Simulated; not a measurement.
Is this Bi3Ir structure a true minimum?

Level of theory: DFT PBE, scalar-relativistic, plane waves, PAW. Cutoff 420 eV; k points 8×8×8 on the computed 4-atom cell (Γ-centred); Gaussian smearing, width 0.10 eV; no spin polarisation.

The cell below (4 atoms, Pm-3m (No. 221)) is relaxed within its symmetry. It is a trial structure, and others of Bi3Ir can lie lower.

```
CELL_PARAMETERS angstrom
5.42026 0.00000 0.00000
0.00000 5.42026 0.00000
0.00000 0.00000 5.42026
ATOMIC_POSITIONS crystal
Bi 0.50000 0.00000 0.00000
Bi 0.00000 0.50000 0.00000
Bi 0.00000 0.00000 0.50000
Ir 0.00000 0.00000 0.00000
```

For the test a repeat of it with 8 atoms was strained at random by about 1.5 %, the atoms were moved at random (σ = 0.15 Å), and all was relaxed without symmetry on a coarse k mesh with 0.1 eV smearing.

For metals, differences of a few meV/atom aren't resolved. Spin–orbit coupling is left out.

Question: Does it come back?

Answer: It doesn't return. The energy falls by 282 meV/atom on that mesh, the volume changes by -4.8 %, and the end has space group Pm (No. 6) at a loose tolerance.

Cost: 3 runs of about 13 core-minutes in all, on Arm Neoverse V1 (shared hosts).